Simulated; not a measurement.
Theory: DFT PBE, scalar-relativistic, plane waves, PAW. Settings: cutoff 420 eV, Γ-centred meshes spaced at most about 0.3 Å⁻¹, and about 0.25 Å⁻¹ or finer for metals (2π included), Gaussian smearing. No spin polarisation in the final relaxations.

These are static total energies at zero pressure.

Two forms of In₂SiS were relaxed alike.

A.

```
CELL_PARAMETERS angstrom
5.01420 0.00000 0.00000
0.00000 5.01420 0.00000
0.00000 0.00000 3.38895
ATOMIC_POSITIONS crystal
In 0.00000 0.50000 0.50000
In 0.50000 0.00000 0.50000
Si 0.00000 0.00000 0.00000
S 0.50000 0.50000 0.00000
```

B.

```
CELL_PARAMETERS angstrom
3.99885 0.00000 0.00000
0.00000 3.99885 0.00000
0.00000 0.00000 5.59533
ATOMIC_POSITIONS crystal
In 0.50000 0.50000 0.00000
In 0.00000 0.00000 0.50000
Si 0.00000 0.00000 0.00000
S 0.50000 0.50000 0.50000
```

Question: Which form is favoured at zero pressure, and by what margin per atom?

Answer: B is lower, by 234 meV/atom. A has space group P4/mmm (No. 123), 21.3 Å³/atom and no gap on its mesh; B has space group P4/mmm (No. 123), 22.4 Å³/atom and no gap. Counting S or Si atoms around In (for each partner element, those within 1.25 times its shortest distance or 1.15 times the sum of covalent radii, where it is the nearest in units of that sum or under 1.3; the shortest distance is added where it is long for a bond), A has In 8 from 3.0 Å and B has In 6. The lower one is the more open, so pressure narrows the difference. In A, In is surrounded by 4 S at 3.03 Å, 4 Si at 3.03 Å and 6 In at 3.39–3.55 Å; around Si lie 8 In at 3.03 Å, 2 Si at 3.39 Å and 4 S at 3.55 Å; around S lie 8 In at 3.03 Å, 2 S at 3.39 Å and 4 Si at 3.55 Å. In B, In on its first site has 2 S at 2.80 Å and 4 Si at 2.83 Å; Si has 6 In at 2.80–2.83 Å; S is surrounded by 6 In at 2.80–2.83 Å; 1 more site not described. Both come from invented guesses.

Cells relaxed within their symmetry can be saddle points.

Timing: of two of the runs behind this (PBE cell relaxation; inputs of 4 atoms), the shorter needed 41 s of wall time and the longer 63 s, on one thread of Arm Neoverse V2. Launch command: `dft run input.yaml --threads 1 --pin off --max-ram 2560MiB --backend cpu --events-out ev --progress --plain --runs-dir out`. The hosts were shared, and the program was a development build.
